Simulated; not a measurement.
Ionic part of the dielectric constant of GaO, mode by mode

Level of theory: DFT PBEsol, scalar-relativistic, plane waves, PAW. Settings: 420 eV plane-wave cutoff, Γ-centred 12×12×2 mesh, fixed occupations. No spin polarisation. Phonons by linear response, acoustic sum rule imposed.

Symmetry: P6_3/mmc, No. 194, hexagonal system. Conventional cell: a = 3.070 Å, b = 3.070 Å, c = 12.872 Å, α = 90.00°, β = 90.00°, γ = 120.00°. Around Ga (site symmetry 3m) lie 3 O at 1.91 Å. Around O (site symmetry 3m) lie 3 Ga at 1.91 Å.

The cell was built by swapping an element in a database structure (itself possibly hypothetical) and relaxing; it need not be the stable form of this composition. The crystal is built of layers and no dispersion correction was added, so the binding between them is poorly described, and with it their spacing and whatever depends on it. The run warned that the force constants aren't converged on this k mesh, so the frequencies and all that is formed from them are rough.

The primitive cell has V = 105.05 Å³ and ε∞,yy = 5.662. Each polar mode adds Δε = (4.92064×10⁷/V)·S/ν² along y, with S its oscillator strength in e²/amu, ν in cm⁻¹ and V in Å³.

Question: From these modes, find each Δε and ε0,yy.
```csv
ν (cm⁻¹),S_yy (e²/amu)
475.1,1.793
```

Answer:
| ν (cm⁻¹) | Δε |
| --- | --- |
| 475.1 | 3.72 |

The sum is 3.720, so ε0,yy = 9.38; the run's tensor has 9.38.

Question: Where do the longitudinal modes lie for a wave vector along y?

Answer: At 612 cm⁻¹. The Lyddane–Sachs–Teller product Π(ν_LO/ν_TO)² = 1.66 matches ε0/ε∞ = 1.66.

Cost: 1 run of about 5.5 core-minutes, on Intel Xeon 6975P-C (Granite Rapids) (shared hosts).

The in-plane ionic response rests on a single polar mode, which adds 3.72 to an electronic part of 5.662, so electronic polarisation remains the larger share of the static constant. The mode is probably the Ga sublattice moving against the O sublattice within the layers, which stretches and bends polar Ga–O bonds and produces a large dipole. The light oxygen raises the frequency, but for such a rigid two-sublattice motion the mass cancels in S/ν². The size of Δε is then set by the Born effective charge squared against the restoring force, and a softer lattice with the same charges would screen more strongly.

The same dipole creates the macroscopic field that lifts the longitudinal mode to 612 cm⁻¹. The Lyddane–Sachs–Teller agreement therefore shows internal consistency, not independent support for the frequency or the dielectric constant. Hexagonal symmetry makes the result valid for any in-plane direction, but it says nothing about the response along c, where different polar modes and a different electronic screening enter.
